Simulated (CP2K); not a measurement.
# TaN in CP2K: the effect of functional

Crystal: TaN.

```
Ta N
1.0
     3.52301    0.00000    0.00000
     1.76150    3.05102    0.00000
     1.76150    1.01701    2.87653
Ta N
1 1
Direct
  0.00000 0.00000 0.00000
  0.25000 0.25000 0.25000
```

The cell comes from a database or a generator and needn't be the stable form of this composition.

Alike in all runs:

* Program: CP2K 2026.2
* Potentials or basis: POTENTIAL_UZH Ta GTH-PBE-q13, N GTH-PBE-q5; TZVP-MOLOPT-PBE-GTH basis
* Density cutoff: 9184 eV
* k mesh: 9 × 9 × 9
* Occupations: fermi-dirac, width 0.05 eV
* Spin: no spin polarisation

```csv
functional,pressure (GPa)
LDA,?
PBEsol,-31.6
WC,-31.1
BLYP,-21.0
OLYP,-29.7
TASK,-26.0
```

Question: What does the run with functional LDA give?

Answer: Pressure -33.7 GPa.

Caveats: the potentials were made for another functional, which shifts forces and pressure; the basis of atomic orbitals isn't converged, which shifts pressures, moduli and gaps; the pressure on the cell as given is tens of GPa (some runs).

Runs at the PBE level aren't shown here.

Wall-clock times with 2 atoms in the input: LDA band structure, 69 s; PBEsol band structure, 73 s; WC single point, 81 s; OLYP single point, 88 s; BLYP single point, 92 s; TASK band structure, 3.4 min. They ran on one thread of Arm Neoverse V1. This isn't a like-for-like benchmark. The hosts were shared, so the times are rough.
